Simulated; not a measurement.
## Levels of theory for Rb2BrF (ordering on rocksalt)

All numbers come from an electronic-structure code. Simulation only: non-magnetic, and no claim that this is the phase found in nature.

Structure: Rb2BrF as one 4-atom ordering (R-3m) on the rocksalt lattice, at its r2SCAN minimum. It is trigonal, R-3m (No. 166); conventional cell a = 4.383 Å, c = 22.061 Å, 30.58 Å³ an atom. Around F lie 6 Rb at 2.92 Å; around Br lie 6 Rb at 3.36 Å; around Rb lie 3 F at 2.92 Å and 3 Br at 3.36 Å.

```
CELL_PARAMETERS angstrom
2.19145 1.26524 7.35372
-2.19145 1.26524 7.35372
0.00000 -2.53047 7.35372
ATOMIC_POSITIONS crystal
F 0.00000 0.00000 0.00000
Br 0.50000 0.50000 0.50000
Rb 0.26707 0.26707 0.26707
Rb 0.73293 0.73293 0.73293
```

Relaxed lattice by functional, symmetry kept:
```
functional  k mesh  a (Å)   c (Å)  volume (Å³/atom)
       PBE   6×6×6  4.456  22.524             32.28
    r2SCAN   6×6×6  4.383  22.061             30.58
```

Gaps on the r2SCAN cell, each the least over its mesh and the special points:
```json
{"level": "PBE", "k mesh": "8×8×8", "gap (eV)": "4.12", "kind": "direct", "edges": "Γ", "least direct gap (eV)": "4.12", "rough cost": "18 core-seconds"}
{"level": "PBE+SOC", "k mesh": "8×8×8", "gap (eV)": "3.96", "kind": "direct", "edges": "Γ", "least direct gap (eV)": "3.96", "rough cost": "100 core-seconds"}
{"level": "r2SCAN", "k mesh": "8×8×8", "gap (eV)": "4.71", "kind": "direct", "edges": "Γ", "least direct gap (eV)": "4.71", "rough cost": "29 core-seconds"}
{"level": "G0W0@PBE (365 empty bands, 120 eV, 4×4×4)", "k mesh": "4×4×4", "gap (eV)": "6.71", "kind": "–", "edges": "Γ (mesh)", "least direct gap (eV)": "–", "rough cost": "14 core-minutes"}
```
PBE: smearing of 0.02 eV; the others have fixed occupations.
Wave cutoffs: 420 eV, 500 eV (r2SCAN).
The G0W0 gap is PBE's gap over the path plus the quasiparticle shift read on the mesh. G0W0 values are finite-basis, finite-mesh values.
Costs come from shared machines and give only the order; PBE's includes the band path.

The r2SCAN gap is direct at Γ: 4.71 eV. Spin-orbit coupling changes the PBE gap by -0.16 eV, to 3.96 eV.

For gaps to 0.1 eV, spin-orbit coupling (up to 0.16 eV here) has to be included. All these functionals give a gap of the same kind, direct.

r2SCAN (ground state on 6×6×6): ε∞: 2.33 along x and y, 2.34 along z. Born charges, averaged over directions: F -1.26, Br -1.09, Rb +1.17 e.

Only the levels marked +SOC include spin-orbit coupling.
